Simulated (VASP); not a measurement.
Write the native input for VASP 6.6.1 that does the following.

* Task: single point
* Functional: optB86b-vdW
* Potentials or basis: VASP PAW PBE potentials, release 64 (N)
* Cutoff: 400 eV
* k mesh: 1 × 1 × 1
* Occupations: gaussian, width 0.01 eV
* Spin: no spin polarisation
* Further INCAR settings: ALGO = Normal; EDIFF = 1e-06; NBANDS = 12; ISYM = 0

The structure of N2 lies in POSCAR:

```
N                                       
1.0
   11.4414717937      0.0000000000      0.0000000000
    0.0000000000     11.9414717937      0.0000000000
    0.0000000000      0.0000000000     12.4414717937
  N             
     2
Selective dynamics
Direct
     0.5214622657000021    0.5159199176000016    0.4621639702999971   F   F   F
     0.4777975864411552    0.4920518644329004    0.5391389000487088   T   T   T
```

These files were run (other wordings do the same):

INCAR

```
SYSTEM = N
PREC = Accurate
ENCUT = 400
EDIFF = 1E-6
ISMEAR = 0
SIGMA = 0.01
LREAL = .FALSE.
LASPH = .TRUE.
NELM = 100
ALGO = Normal
ISIF = 2
LWAVE = .FALSE.
LCHARG = .FALSE.
GGA = MK
LUSE_VDW = .TRUE.
AGGAC = 0.0
PARAM1 = 0.1234
PARAM2 = 1.0
NBANDS = 12
ISYM = 0
```

KPOINTS

```
regular mesh
0
G
  1 1 1
  0 0 0
```

Potentials or basis: VASP PAW PBE potentials, release 64 (N).

Command:

```bash
$ cat potpaw_PBE.64/N/POTCAR > POTCAR
$ mpirun -np 4 vasp_gam > vasp.out
```

It gave:

```
Largest force                   : 0.237 eV/Å
Gap between the frontier levels : 8.03 eV
```

Caveat: the standard files for N, O and F lose accuracy on very short bonds; the PAW data sets were made with another functional, which shifts forces and pressure a little.

Wall time 5.2 min on 4 MPI ranks on Intel(R) Xeon(R) Platinum 8488C (Sapphire Rapids), on a shared host, peak memory 0.98 GiB a rank.
